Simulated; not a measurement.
# Two states of EuMn2Si2

```
Eu Si Mn
1.0
    -0.00231    4.05370   -0.00331
     4.04528   -0.00231   -0.00632
     2.02973    2.03002   -5.29284
Eu Si Mn
1 2 2
Direct
  0.00161 0.98929 0.01810
  0.41987 0.43428 0.20781
  0.60331 0.60756 0.76282
  0.74674 0.26068 0.47774
  0.21512 0.75933 0.50966
```

Single point with r2SCAN. Cutoff 500 eV, PAW datasets, 5×5×4 (shifted by 0.5, 0, 0.5 steps) k mesh, cold filling (width 0.1814 eV).

State A: Eu1 up, Mn4 down, Mn5 down (collinear spin). State B: Eu1 up, Mn4 down, Mn5 up (collinear spin).

Compare the two self-consistent states.

State B is lower by 69.1 meV an atom at zero smearing; in free energy at this smearing B lies -67.3 meV an atom from A.

```tsv
state	free energy (meV/atom)	largest moment in a small sphere (μB)	net moment (μB/cell)	gap on mesh (eV)	pressure (GPa)	largest force (eV/Å)
A	67.3	6.60	0.32	metal	5.1	1.66
B	0.0	6.64	6.86	metal	3.9	1.75
```

Origin: a cell with some sites substituted, so it need not be a known compound. Caveats: the k mesh is coarse if the cell is a metal; atoms or cell far from equilibrium; wide smearing; f shells without a U or exact exchange are poorly placed.

Timing: of two timed runs behind this (inputs of 5 atoms), the shorter needed 59 s of wall time and the longer 69 s, on one thread (processor not recorded). The program was a development build.
